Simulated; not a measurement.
An added P started as a split pair with a P atom in zincblende GaP, 65 atoms, charge −1

Computed with DFT, PBEsol, PAW, plane waves.

Input file:

```yaml
crystal:
  lattice:
    - [10.876976, 0.000000, 0.000000]
    - [0.000000, 10.876976, 0.000000]
    - [0.000000, 0.000000, 10.876976]
  atoms:
    - { symbol: Ga, position: [0.999375, 0.999455, 0.996205] }
    - { symbol: Ga, position: [0.994578, 0.998068, 0.501135] }
    - { symbol: Ga, position: [0.999915, 0.501335, 0.002600] }
    - { symbol: Ga, position: [0.004638, 0.499859, 0.498963] }
    - { symbol: Ga, position: [0.500534, 0.001571, 0.999920] }
    - { symbol: Ga, position: [0.501961, 0.000071, 0.498928] }
    - { symbol: Ga, position: [0.499621, 0.498795, 0.001000] }
    - { symbol: Ga, position: [0.503248, 0.498622, 0.502524] }
    - { symbol: Ga, position: [0.251605, 0.251894, 0.004128] }
    - { symbol: Ga, position: [0.251799, 0.248799, 0.500621] }
    - { symbol: Ga, position: [0.247981, 0.749641, 0.997476] }
    - { symbol: Ga, position: [0.250098, 0.746948, 0.500989] }
    - { symbol: Ga, position: [0.750532, 0.252249, 0.999948] }
    - { symbol: Ga, position: [0.748995, 0.252432, 0.500317] }
    - { symbol: Ga, position: [0.750090, 0.746356, 0.998658] }
    - { symbol: Ga, position: [0.751746, 0.750906, 0.500364] }
    - { symbol: Ga, position: [0.251931, 0.003586, 0.252159] }
    - { symbol: Ga, position: [0.249652, 0.002677, 0.749321] }
    - { symbol: Ga, position: [0.250083, 0.499740, 0.250119] }
    - { symbol: Ga, position: [0.251258, 0.503724, 0.747498] }
    - { symbol: Ga, position: [0.749940, 0.000807, 0.250473] }
    - { symbol: Ga, position: [0.746957, 0.002611, 0.749854] }
    - { symbol: Ga, position: [0.747784, 0.496469, 0.253269] }
    - { symbol: Ga, position: [0.751240, 0.498158, 0.750293] }
    - { symbol: Ga, position: [0.998729, 0.249434, 0.249772] }
    - { symbol: Ga, position: [0.998250, 0.250434, 0.751012] }
    - { symbol: Ga, position: [0.999244, 0.752312, 0.252824] }
    - { symbol: Ga, position: [0.997473, 0.748112, 0.749434] }
    - { symbol: Ga, position: [0.500730, 0.249994, 0.250383] }
    - { symbol: Ga, position: [0.496273, 0.252202, 0.747474] }
    - { symbol: Ga, position: [0.503390, 0.751314, 0.248957] }
    - { symbol: Ga, position: [0.498061, 0.747794, 0.750327] }
    - { symbol: P, position: [0.127532, 0.127438, 0.124466] }
    - { symbol: P, position: [0.125167, 0.125682, 0.624921] }
    - { symbol: P, position: [0.122466, 0.625081, 0.121741] }
    - { symbol: P, position: [0.122650, 0.628772, 0.624445] }
    - { symbol: P, position: [0.625930, 0.124775, 0.125444] }
    - { symbol: P, position: [0.624575, 0.124621, 0.621400] }
    - { symbol: P, position: [0.621071, 0.626452, 0.124093] }
    - { symbol: P, position: [0.548935, 0.547644, 0.627116] }
    - { symbol: P, position: [0.371909, 0.375458, 0.126247] }
    - { symbol: P, position: [0.374659, 0.373004, 0.622163] }
    - { symbol: P, position: [0.371873, 0.874256, 0.120072] }
    - { symbol: P, position: [0.376455, 0.874690, 0.627209] }
    - { symbol: P, position: [0.872970, 0.375169, 0.125182] }
    - { symbol: P, position: [0.873717, 0.374381, 0.626401] }
    - { symbol: P, position: [0.874999, 0.875935, 0.125917] }
    - { symbol: P, position: [0.873949, 0.873545, 0.626195] }
    - { symbol: P, position: [0.373559, 0.124556, 0.372333] }
    - { symbol: P, position: [0.376114, 0.125819, 0.875087] }
    - { symbol: P, position: [0.373525, 0.625438, 0.377855] }
    - { symbol: P, position: [0.374008, 0.623410, 0.877209] }
    - { symbol: P, position: [0.874682, 0.124978, 0.373949] }
    - { symbol: P, position: [0.875777, 0.125310, 0.875625] }
    - { symbol: P, position: [0.872245, 0.620458, 0.375145] }
    - { symbol: P, position: [0.876201, 0.626977, 0.876380] }
    - { symbol: P, position: [0.122262, 0.373821, 0.375014] }
    - { symbol: P, position: [0.125105, 0.374541, 0.875622] }
    - { symbol: P, position: [0.123847, 0.874341, 0.375858] }
    - { symbol: P, position: [0.128729, 0.875632, 0.874731] }
    - { symbol: P, position: [0.624710, 0.376004, 0.375046] }
    - { symbol: P, position: [0.622212, 0.376257, 0.876125] }
    - { symbol: P, position: [0.623553, 0.876306, 0.375985] }
    - { symbol: P, position: [0.623379, 0.878276, 0.875820] }
    - { symbol: P, position: [0.697377, 0.701634, 0.623022] }
  symmetry: { detect: false }
kpoints:
  mp_grid: { grid: [1, 1, 1], shift: [0.25, 0.25, 0.25] }
hamiltonian:
  xc: pbesol
total_charge: -1
scf:
  occupations: { method: fermi_dirac, width: 0.01 }
relax:
  f_tol: 0.03
  max_steps: 80
  escape_saddle: false
  adjacent_minimum: "off"
output:
  forces: true
  eigenvalues: true
  populations: true
  charged_corrections: { epsilon: 11.1 }
```

Command:

```sh
dft run in.yaml --threads 8 --pin off --max-ram 118750MiB --runs-dir r --events-out ev --progress --plain --backend cuda --devices 0,
```

The program printed, less machine lines and repeats, with […] for rows cut from tables:

```
Pseudopotentials: kind: paw
Functional definition: PBEsol
  exchange = pbesol_x
  correlation = pbesol_c
Crystal: 65 atoms, lattice volume = 1286.840 Å³
Basis set: ecut = 420 eV, 25269 PW (Γ), exchange–correlation on 150×150×150 points (8 copies of the dense FFT grid, shifted against one another)
Bands: 356, of which v1, the nominal top of the filled ones, is band 291 counted from 1 (290 counted from 0)
Symmetry: 1 space group operations
k-points: 1
Non-local potential: Ga, projectors of the file, l = 0: 2, l = 1: 2, l = 2: 3, l = 3: 1
Non-local potential: P, projectors of the file, l = 0: 2, l = 1: 2, l = 2: 2
[…]
Initial density: superposition of atomic densities (neutral atoms scaled as one to the charged cell's electrons: chi_scale 0, normalization atom), corrected by the library's trained network
Initial wavefunctions: pseudopotential atomic-orbital guess
Functional: x = pbesol(κ = 0.804, μ = 0.12345679012345678), c = pbesol(β = 0.046)
SCF iter   1: F=—  HF=-144201.531641 eV  |F-HF|=—  |Δ(HF+E_count)|=         —  Δρ=9.71e-3  dr2=1.46e0  ethr=1.77e-3  ⟨swp⟩=7.0  Hψ=1654  notcnv=0  defer=7
[…]
SCF iter   2: F=—  HF=-144201.129260 eV  |F-HF|=—  |Δ(HF+E_count)|=   4.02e-1  Δρ=3.19e-3  dr2=1.77e-1  ethr=2.51e-4  ⟨swp⟩=3.0  Hψ=707  notcnv=0  defer=61
[…]
SCF 1 converged in 7 iterations: F = -144201.066847 eV  dr2 = 1.51e-5
[…]
relax step   1: F+E_penalty+E_count = -144201.06684703 eV  Δ(F+E_penalty+E_count) = +0.000e0 eV  max|allowed force component| = 3.451e1 eV/Å  Δτ_max = 0.0000 Å  (7 SCF iters, dr2 threshold 2.25e-5 eV, accepted)
Initial density: handed on by an earlier stage of this run
Initial wavefunctions: those handed on with the density
[…]
[…]
SCF 2 converged in 6 iterations: F = -144215.023029 eV  dr2 = 2.20e-5
[…]
relax step   2: F+E_penalty+E_count = -144215.02302918 eV  Δ(F+E_penalty+E_count) = -1.396e1 eV  max|allowed force component| = 8.917e0 eV/Å  Δτ_max = 0.1924 Å  (6 SCF iters, dr2 threshold 1.00e-4 eV, accepted)
[…]
[…]
relax step   3: F+E_penalty+E_count = -144217.78635761 eV  Δ(F+E_penalty+E_count) = -2.763e0 eV  max|allowed force component| = 2.579e0 eV/Å  Δτ_max = 0.1542 Å  (5 SCF iters, dr2 threshold 1.00e-4 eV, accepted)
[…]
relax step   4: F+E_penalty+E_count = -144218.18600239 eV  Δ(F+E_penalty+E_count) = -3.996e-1 eV  max|allowed force component| = 6.001e-1 eV/Å  Δτ_max = 0.2000 Å  (5 SCF iters, dr2 threshold 1.00e-4 eV, accepted)
[…]
relax step   5: F+E_penalty+E_count = -144218.15044198 eV  Δ(F+E_penalty+E_count) = +3.556e-2 eV  max|allowed force component| = 6.603e-1 eV/Å  Δτ_max = 0.2000 Å  (5 SCF iters, dr2 threshold 2.25e-5 eV, rejected (line search))
[…]
relax step   6: F+E_penalty+E_count = -144218.22770176 eV  Δ(F+E_penalty+E_count) = -4.170e-2 eV  max|allowed force component| = 1.635e-1 eV/Å  Δτ_max = 0.0866 Å  (8 SCF iters, accepted)
[…]
relax step   7: F+E_penalty+E_count = -144218.23250244 eV  Δ(F+E_penalty+E_count) = -4.801e-3 eV  max|allowed force component| = 1.994e-1 eV/Å  Δτ_max = 0.1000 Å  (6 SCF iters, dr2 threshold 1.67e-6 eV, accepted)
[…]
relax step   8: F+E_penalty+E_count = -144218.24206344 eV  Δ(F+E_penalty+E_count) = -9.561e-3 eV  max|allowed force component| = 8.162e-2 eV/Å  Δτ_max = 0.0314 Å  (5 SCF iters, dr2 threshold 2.95e-6 eV, accepted)
[…]
relax step   9: F+E_penalty+E_count = -144218.26028966 eV  Δ(F+E_penalty+E_count) = -1.823e-2 eV  max|allowed force component| = 1.134e-1 eV/Å  Δτ_max = 0.1177 Å  (7 SCF iters, dr2 threshold 1.12e-6 eV, accepted)
[…]
relax step  10: F+E_penalty+E_count = -144218.24036281 eV  Δ(F+E_penalty+E_count) = +1.993e-2 eV  max|allowed force component| = 2.536e-1 eV/Å  Δτ_max = 0.1457 Å  (7 SCF iters, dr2 threshold 2.15e-6 eV, rejected (line search))
[…]
relax step  11: F+E_penalty+E_count = -144218.27864148 eV  Δ(F+E_penalty+E_count) = -1.835e-2 eV  max|allowed force component| = 1.792e-1 eV/Å  Δτ_max = 0.0728 Å  (8 SCF iters, accepted)
[…]
relax step  12: F+E_penalty+E_count = -144218.29455360 eV  Δ(F+E_penalty+E_count) = -1.591e-2 eV  max|allowed force component| = 1.845e-1 eV/Å  Δτ_max = 0.0958 Å  (5 SCF iters, dr2 threshold 3.21e-5 eV, accepted)
[…]
relax step  13: F+E_penalty+E_count = -144218.31984854 eV  Δ(F+E_penalty+E_count) = -2.529e-2 eV  max|allowed force component| = 1.877e-1 eV/Å  Δτ_max = 0.1500 Å  (6 SCF iters, dr2 threshold 3.40e-5 eV, accepted)
[…]
relax step  14: F+E_penalty+E_count = -144218.34725594 eV  Δ(F+E_penalty+E_count) = -2.741e-2 eV  max|allowed force component| = 3.444e-1 eV/Å  Δτ_max = 0.1953 Å  (6 SCF iters, dr2 threshold 3.52e-5 eV, accepted)
[…]
relax step  15: F+E_penalty+E_count = -144218.30126620 eV  Δ(F+E_penalty+E_count) = +4.599e-2 eV  max|allowed force component| = 5.063e-1 eV/Å  Δτ_max = 0.1947 Å  (5 SCF iters, dr2 threshold 1.00e-4 eV, rejected (line search))
[…]
relax step  16: F+E_penalty+E_count = -144218.35758791 eV  Δ(F+E_penalty+E_count) = -1.033e-2 eV  max|allowed force component| = 2.273e-1 eV/Å  Δτ_max = 0.0974 Å  (8 SCF iters, accepted)
[…]
relax step  17: F+E_penalty+E_count = -144218.36270492 eV  Δ(F+E_penalty+E_count) = -5.117e-3 eV  max|allowed force component| = 1.350e-1 eV/Å  Δτ_max = 0.0861 Å  (5 SCF iters, dr2 threshold 2.25e-5 eV, accepted)
[…]
SCF 18 converged in 5 iterations: F = -144218.359255 eV  dr2 = 6.15e-6
relax step  18: F+E_penalty+E_count = -144218.35925507 eV  Δ(F+E_penalty+E_count) = +3.450e-3 eV  max|allowed force component| = 2.606e-1 eV/Å  Δτ_max = 0.0812 Å  (5 SCF iters, dr2 threshold 6.42e-6 eV, rejected (line search))
[…]
preconditioner: auto → Resta (q_TF=auto, 2.390 Å⁻¹)  ε∞=4.3  [insulator: Δε(μ)=1.198 eV  Ē_g=13.807 eV  σ=0.010 eV  W_gap=1.00  n_scr=304 (ndim 8)  ℏωp=25.0 eV  f_vac=0.004  D(μ)=0.00/eV (n_scr^D=0)  ε∞_Penn≈4.3]
[…]
SCF 19 converged in 7 iterations: F = -144218.374786 eV  dr2 = 3.40e-8
relax step  19: F+E_penalty+E_count = -144218.37478628 eV  Δ(F+E_penalty+E_count) = -1.208e-2 eV  max|allowed force component| = 4.926e-2 eV/Å  Δτ_max = 0.0406 Å  (7 SCF iters, accepted)
[…]
preconditioner: auto → Resta (q_TF=auto, 2.390 Å⁻¹)  ε∞=4.3  [insulator: Δε(μ)=1.215 eV  Ē_g=13.804 eV  σ=0.010 eV  W_gap=1.00  n_scr=304 (ndim 8)  ℏωp=25.0 eV  f_vac=0.003  D(μ)=0.00/eV (n_scr^D=0)  ε∞_Penn≈4.3]
[…]
SCF iter   4: F=—  HF=-144218.375528 eV  |F-HF|=—  |Δ(HF+E_count)|=   7.94e-4  Δρ=6.37e-6  dr2=8.31e-7  ethr=2.23e-9  ⟨swp⟩=3.0  Hψ=503  notcnv=0  defer=61
SCF iter   5: F=-144218.375528 eV  HF=-144218.375528 eV  |F-HF|=3.75e-8  |Δ(HF+E_count)|=   1.33e-7  Δρ=2.71e-6  dr2=9.50e-8  ethr=1.72e-11  ⟨swp⟩=11.0  Hψ=1739  notcnv=0
SCF 20 converged in 5 iterations: F = -144218.375528 eV  dr2 = 9.50e-8
relax step  20: F+E_penalty+E_count = -144218.37552795 eV  Δ(F+E_penalty+E_count) = -7.417e-4 eV  max|allowed force component| = 1.610e-2 eV/Å  Δτ_max = 0.0083 Å  (5 SCF iters, accepted)
SCF converged after 5 iterations
Free energy (F): -144218.375528 eV
Harris-Foulkes:  -144218.375528 eV  (|F-HF|=3.75e-8)
Internal energy: -144218.375528 eV  (E = F + TS)
E sigma→0 (E₀):  -144218.375528 eV
Fermi energy:    8.257009 eV
--- Per-component energies (eV) ---
  E_band       = -1792.788315
  E_kinetic    = 6059.732353
  E_local      = -70207.811938  (includes V_loc(G=0)·N_el)
  E_nonlocal   = 14759.021746
  E_hartree    = 32446.002119
  E_xc         = -4231.046794
  E_vxc        = -3895.414677  (∫ρ·V_xc dr)
  E_paw        = -80665.185355  (= ΣΔE_a)
  E_vpaw       = -13400.317890  (= ΣTr[D̂ρ^β])
  E_aug_tail   = -0.003412  (compensation charges beyond the density's cutoff)
  E_ewald      = -42408.220708
  E_core_change = 29.136461  (= ΣΔE_core)
  E_smearing   = -0.000000  (= −TS)
  E_closure    = 0.000000  (closes the sum)
  E_deformation_potential = -13.745205  (in the stress; not in F)
  Σ components = -144218.375528   (vs F -144218.375528, Δ=0.00e0)
--- Forces (eV/Å), atoms counted from 1 ---
  atom   1  Ga     0.00103600    -0.00065244     0.00174735
  atom   2  Ga    -0.00111357    -0.00237734    -0.00154686
  atom   3  Ga     0.00157119    -0.00336501     0.00350265
  atom   4  Ga     0.00107910    -0.00041245     0.00004272
  atom   5  Ga    -0.00446393     0.00154548     0.00124791
  atom   6  Ga    -0.00141963     0.00018885    -0.00342584
  atom   7  Ga    -0.00164683     0.00123702     0.00110359
  atom   8  Ga    -0.00319969    -0.00443624     0.00057500
  atom   9  Ga    -0.00072896     0.00081190     0.00199620
  atom  10  Ga     0.00018276     0.00229705    -0.00408148
  atom  11  Ga    -0.00010769     0.00375197     0.00062013
  atom  12  Ga    -0.00184129     0.00071086    -0.00120614
  atom  13  Ga     0.00350750    -0.00005801     0.00086926
  atom  14  Ga     0.00239726     0.00117085    -0.00245496
  atom  15  Ga     0.00078764    -0.00245254     0.00167504
  atom  16  Ga    -0.00378815    -0.00176290    -0.00798685
  atom  17  Ga    -0.00273998     0.00082398     0.00002449
  atom  18  Ga    -0.00060912     0.00122348    -0.00394195
  atom  19  Ga    -0.00086283    -0.00288259     0.00187059
[…]
  atom  48  P      0.00726856     0.00861002    -0.00251339
  atom  49  P      0.00077724    -0.00377822     0.00403854
  atom  50  P      0.00197821    -0.00045192     0.00066652
  atom  51  P     -0.00214710     0.00366759    -0.00238302
  atom  52  P     -0.00380779    -0.00419101     0.00239872
  atom  53  P     -0.00081312     0.00183622     0.00117808
  atom  54  P      0.00084631    -0.00049214    -0.00114323
  atom  55  P      0.00494844     0.00284305    -0.00070715
  atom  56  P      0.00229248     0.00257537     0.00114650
  atom  57  P     -0.00241943     0.00133791     0.00068740
  atom  58  P      0.00200301     0.00257561     0.00031358
  atom  59  P      0.00201078    -0.00179624     0.00054939
  atom  60  P     -0.00495922    -0.00445424    -0.00021188
  atom  61  P      0.00213248    -0.00136777    -0.00240432
  atom  62  P      0.00186483    -0.00552829     0.00604358
  atom  63  P      0.00186644     0.00480866    -0.00120592
  atom  64  P     -0.00271020    -0.00218623    -0.00149910
  atom  65  P      0.01535203     0.00431775    -0.00821067
  max |Σ_I F_I| component: 5.26e-5 eV/Å
--- Charged-cell corrections in eV (Makov–Payne, q = -1.000 e, ε = 11.100) ---
  F (periodic)     = -144218.375528  (uncorrected; the corrections below are reported, never added to it)
  E_corr1          = +0.169198  (monopole, q²α_M/2εL)
  F Makov-Payne    = -144218.206330  (F + E_corr1; no measured alignment; for a localised charge, not one spread in a band: unchecked)
--- Band table (eV) ---
  k-point 0: bands = ["-7.5197", "-7.5167", "-7.5097", "-7.5089", "-7.5060", "-7.5035", "-7.4998", "-7.4960", "-7.4898", "-7.4869", "-7.4838", "-7.4799", "-7.4752", "-7.4707", "-7.4669", "-7.4603", "-7.4584", "-7.4545", "-7.4522", "-7.4487", "-7.4470", "-7.4378", "-7.4357", "-7.4303", "-7.4268", "-7.4214", "-7.4158", "-7.4126", "-7.4054", "-7.4037", "-7.4008", "-7.3984", "-7.3959", "-7.3948", "-7. …
--- Relaxed structure (20 steps of the walk, 16 accepted, 0 SCFs on fresh bases) ---
  F+E_penalty+E_count = -144218.37552795 eV   max|allowed force component| = 1.610e-2 eV/Å
  atoms:
    - { symbol: Ga, position: [0.9998776685524715, 0.998601097201199, 0.9981012093834349] }
    - { symbol: Ga, position: [1.0036523086275688, 1.0042355907836538, 0.49814596084854323] }
    - { symbol: Ga, position: [0.9978209588919713, 0.5030096762441151, -0.0037552267268957614] }
    - { symbol: Ga, position: [0.0008956489586619832, 0.5016998775691888, 0.4979471180976413] }
    - { symbol: Ga, position: [0.4971799263361469, 0.007000166000152098, 1.0095848206817872] }
    - { symbol: Ga, position: [0.4993949301409523, 0.0032987970471045356, 0.4969107481774901] }
    - { symbol: Ga, position: [0.5013906681854001, 0.5009657849995615, -0.0063567817390492954] }
    - { symbol: Ga, position: [0.4959631096862822, 0.4880540251178617, 0.49533183805055275] }
    - { symbol: Ga, position: [0.24911332905429878, 0.2519781457925842, -0.0005321504332136416] }
    - { symbol: Ga, position: [0.24439133752657188, 0.24569806363879068, 0.4981103817988516] }
    - { symbol: Ga, position: [0.24883839526217158, 0.7455410895722764, 0.9954925114637823] }
    - { symbol: Ga, position: [0.24940756715748602, 0.7502192384543737, 0.4988605767645195] }
    - { symbol: Ga, position: [0.7503455126630132, 0.24100530878308213, 1.0087592799834484] }
    - { symbol: Ga, position: [0.7503347725599129, 0.24798842855002282, 0.49713052239751226] }
    - { symbol: Ga, position: [0.7472818967940822, 0.7492121290424072, 0.9946132230657927] }
    - { symbol: Ga, position: [0.7554436835564583, 0.7627956665905958, 0.4854063512969544] }
    - { symbol: Ga, position: [0.24942375132291628, -0.000687863411610797, 0.24773039340654135] }
    - { symbol: Ga, position: [0.24451306440375672, 0.0008709544666233328, 0.7517223202711371] }
    - { symbol: Ga, position: [0.25067732909748186, 0.5012321834439033, 0.249583855052851] }
    - { symbol: Ga, position: [0.253058448267049, 0.5000681686968224, 0.7464347900660699] }
    - { symbol: Ga, position: [0.7508401528229177, -0.002024875479269103, 0.24815146367134477] }
    - { symbol: Ga, position: [0.750850622367827, 0.0006459947598370283, 0.7491920940073616] }
    - { symbol: Ga, position: [0.7509740882232984, 0.5009338877021782, 0.24589031509151338] }
    - { symbol: Ga, position: [0.7565126264959682, 0.466804829078258, 0.7578066950103878] }
    - { symbol: Ga, position: [0.9997053464341722, 0.25104140818225235, 0.24761078602006198] }
    - { symbol: Ga, position: [1.0037444479576505, 0.24972037001454658, 0.7512962687603052] }
    - { symbol: Ga, position: [1.0008263544930853, 0.7503776942428688, 0.24711116179127837] }
    - { symbol: Ga, position: [0.9942363488892213, 0.7496142767018448, 0.7448232611976642] }
    - { symbol: Ga, position: [0.498563656084985, 0.2544848641957913, 0.25000237877449166] }
    - { symbol: Ga, position: [0.4968878126194189, 0.24782991675532906, 0.7494820347122203] }
    - { symbol: Ga, position: [0.49842914899484875, 0.7496858973577822, 0.24658830278297697] }
    - { symbol: Ga, position: [0.4942965511210421, 0.7801710648220536, 0.7540496630042183] }
    - { symbol: P, position: [0.12420741749807816, 0.12486385264984858, 0.12303682095470984] }
    - { symbol: P, position: [0.12406156683100693, 0.12500510661130745, 0.6265314492776393] }
    - { symbol: P, position: [0.12482868392028298, 0.6246158260010296, 0.12402112598436138] }
    - { symbol: P, position: [0.1247363974546811, 0.6254554759678692, 0.6238840458510024] }
    - { symbol: P, position: [0.6240951900670946, 0.12550408955152795, 0.13410790235351103] }
    - { symbol: P, position: [0.6246467584027416, 0.1252318545363627, 0.6238777776422052] }
    - { symbol: P, position: [0.6241306266635871, 0.6249130119197137, 0.12205028083684018] }
    - { symbol: P, position: [0.5773765405206074, 0.5427512947513897, 0.6802433190104171] }
    - { symbol: P, position: [0.3750383470652927, 0.37849457813749565, 0.12230658441835107] }
    - { symbol: P, position: [0.36714250425547074, 0.365762915176761, 0.6201705753098959] }
    - { symbol: P, position: [0.3712265458577076, 0.8732702697429444, 0.12283422529760157] }
    - { symbol: P, position: [0.36725685838938993, 0.8846475816972638, 0.6204883388034528] }
    - { symbol: P, position: [0.8760325843806522, 0.37531485481346255, 0.12263933947940638] }
    - { symbol: P, position: [0.8824852786992752, 0.3674111915454479, 0.6194996584854635] }
    - { symbol: P, position: [0.8740350105639618, 0.8727853022323362, 0.12140656493153042] }
    - { symbol: P, position: [0.8795874542265356, 0.8828350159539702, 0.6185305849141896] }
    - { symbol: P, position: [0.3730777259414706, 0.12678246745227592, 0.3715199743596231] }
    - { symbol: P, position: [0.3722200359894799, 0.1240135350262422, 0.8765748794584969] }
    - { symbol: P, position: [0.3773191634363304, 0.6251282899415044, 0.37618556343087967] }
    - { symbol: P, position: [0.3794332899879736, 0.6296755638821165, 0.8669011990525085] }
    - { symbol: P, position: [0.8761926170782423, 0.12423666378346611, 0.3716779692663226] }
    - { symbol: P, position: [0.8757176825661291, 0.12561258989153887, 0.8752653465392156] }
    - { symbol: P, position: [0.875376651388758, 0.6259617544583396, 0.37148711666086326] }
    - { symbol: P, position: [0.8680755039582925, 0.620457428142918, 0.8669926490218196] }
    - { symbol: P, position: [0.1244494225016026, 0.375234343056016, 0.37288602796442577] }
    - { symbol: P, position: [0.1264255881742944, 0.37840798888476945, 0.874533566898748] }
    - { symbol: P, position: [0.12489376372813864, 0.8755597399368273, 0.3733466519861265] }
    - { symbol: P, position: [0.12121421027925569, 0.8712093235311255, 0.8733242183096898] }
    - { symbol: P, position: [0.628222033021109, 0.37534750798601685, 0.3710441948739714] }
    - { symbol: P, position: [0.6240132029651081, 0.3581961433331375, 0.8868970501188022] }
    - { symbol: P, position: [0.6217048573843594, 0.8785148914840832, 0.36835037746265326] }
    - { symbol: P, position: [0.6235852932934852, 0.8895905656425416, 0.8865272708114718] }
    - { symbol: P, position: [0.6761727299605189, 0.7121671253621731, 0.6703941835022299] }
--- Löwdin populations: 65 sites ---
  site symbol       q [e]
     0     Ga     12.9912
     1     Ga     13.0108
[…]
    63      P      4.9602
    64      P      5.0465
  spilling = 0.003157 (of n_electrons = 582.000000)
```

Absolute energies hang on the potentials; compare differences alone.

One k point and one spin start were run, so the state needn't be the lowest, and an added charge can sit in a band of the host.

Time: 24 s of wall time on one NVIDIA GB300 with 8 processor threads, on a host shared with other runs; peak host memory 1.9 GiB.
